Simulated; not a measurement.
## MgAl2Cu: reading a single point

```
Al Cu Mg
1.0
     4.92678    0.00000    0.00000
     1.55669   -3.61081    0.00000
     0.00000    0.00000   18.28867
Al Cu Mg
4 2 2
Cartesian
  1.9196 -1.4100 5.4266
  4.6203 -2.1728 2.0112
  4.1182 -2.2341 6.4808
  2.0418 -1.4468 2.5439
  3.3727 -2.9040 4.1737
  3.1923 -0.8366 0.5614
  4.2776 -0.3707 4.0521
  2.2479 -3.3603 0.8038
```

Single point with PBE, collinear spin. Cutoff 420 eV, PAW datasets, 4×5×1 (shifted by 0.5, 0, 0 steps) k mesh, fermi-dirac filling (width 0.1 eV).

The state carries no moments; the state need not be the lowest.

**Question.** What is the formation energy?

**Answer.** 0.30 eV an atom against the elements' usual phases (free molecules for gases, crystals otherwise, with no correction for O₂ or N₂), so at this geometry it isn't bound against them. Relaxing would lower it.

**Question.** Which atom feels the largest force, and which way?

**Answer.** The largest is on Al4: 1.96 eV/Å, components (0.24, 0.98, 1.68). It makes 122° with the line to a nearest neighbour, Cu6 at 2.37 Å.

**Question.** What happens at the Fermi level?

**Answer.** It is a metal, with about 3.8 states/eV a cell as the mean within 0.25 eV of the Fermi level, mostly Al p (57 %) and Al s (12 %).

Origin: a slab in vacuum, so it need not be a known compound. Caveats: the exchange-correlation potential is rough where the density is thin; the k mesh is coarse if the cell is a metal; atoms or cell far from equilibrium; stress is the mean over slab and vacuum.

Timing: the run behind this (8 atoms in its input) took 60 s of wall time on one thread (processor not recorded). The program was a development build.
